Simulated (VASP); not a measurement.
Crystal: TiSi.

```
CELL_PARAMETERS angstrom
2.98564 0.00000 0.00000
0.00000 2.98564 0.00000
0.00000 0.00000 5.74741
ATOMIC_POSITIONS crystal
Ti 0.50000 0.00000 0.86516
Ti 0.00000 0.50000 0.13484
Si 0.50000 0.00000 0.37217
Si 0.00000 0.50000 0.62783
```

The cell was built by a generator and needn't be a form met in nature.

* Program: VASP 6.6.1
* Task: relaxation of cell and atoms
* Functional: PBE
* Potentials or basis: VASP PAW PBE potentials, release 64 (Ti_sv, Si)
* Cutoff: 520 eV
* k mesh: 7 × 7 × 4
* Occupations: gaussian, width 0.15 eV
* Spin: no spin polarisation

At the start: pressure 28.9 GPa; volume 12.81 Å³/atom.

Question: How do energy, volume and symmetry change on relaxing?

Answer: Over 22 steps the energy falls by 394.6 meV/atom and the volume is 15.23 Å³/atom (+18.9 %); space group P4/nmm (No. 129, to 0.05 Å).

Step by step:
| step | energy change (eV) | largest force (eV/Å) | pressure (GPa) | volume (Å³) |
| --- | --- | --- | --- | --- |
| 1 | 0.0000 | 1.1426 | 28.90 | 51.23 |
| 2 | 19.7884 | 1.6222 | -27.54 | 70.25 |
| 3 | -0.7341 | 0.4939 | -0.36 | 59.22 |
| 4 | -0.8907 | 0.4852 | 0.54 | 59.85 |
| 5 | -0.8253 | 0.2483 | -8.58 | 64.92 |
| 6 | -0.9059 | 0.3997 | -2.65 | 61.46 |
| 7 | -1.2445 | 0.3231 | -3.31 | 61.34 |
| 8 | -0.3063 | 3.6091 | 14.71 | 59.42 |
| 9 | -1.3933 | 0.5224 | -2.15 | 61.17 |
| 10 | -1.4425 | 1.1909 | 1.11 | 60.74 |
| 11 | -1.4565 | 0.9479 | -0.85 | 60.92 |
| 12 | -1.5288 | 0.4816 | 1.74 | 60.08 |
| 13 | -1.5359 | 0.6264 | 1.79 | 60.27 |
| 14 | -1.5600 | 0.4235 | -1.56 | 61.66 |
| 15 | -1.5649 | 0.2543 | -1.11 | 61.23 |
| 16 | -1.5739 | 0.1918 | 0.25 | 60.53 |
| 17 | -1.5739 | 0.1619 | 0.68 | 60.38 |
| 18 | -1.5774 | 0.0259 | 0.48 | 60.73 |
| 19 | -1.5772 | 0.0740 | 0.04 | 60.93 |
| 20 | -1.5775 | 0.0247 | -0.03 | 60.85 |
| 21 | -1.5783 | 0.1264 | 0.25 | 60.95 |
| 22 | -1.5785 | 0.0344 | 0.08 | 60.94 |

Final structure:
```
Ti Si
1.0
     3.41571    0.00000    0.00000
     0.00000    3.41571    0.00000
     0.00000    0.00000    5.22315
Ti Si
2 2
Direct
  0.50000 0.00000 0.86896
  0.00000 0.50000 0.13104
  0.50000 0.00000 0.36700
  0.00000 0.50000 0.63300
```

Caveat: the volume moved by over 15 % at a fixed basis, so the end points are rough.

Cost: the PBE cell relaxation behind this (4 atoms in its input) took 2.4 min of wall time on 2 MPI ranks of AMD EPYC 9R45 (Zen 5). Command: `mpirun -np 2 vasp_std > vasp.out`. The host was shared with other jobs, which can slow a run.
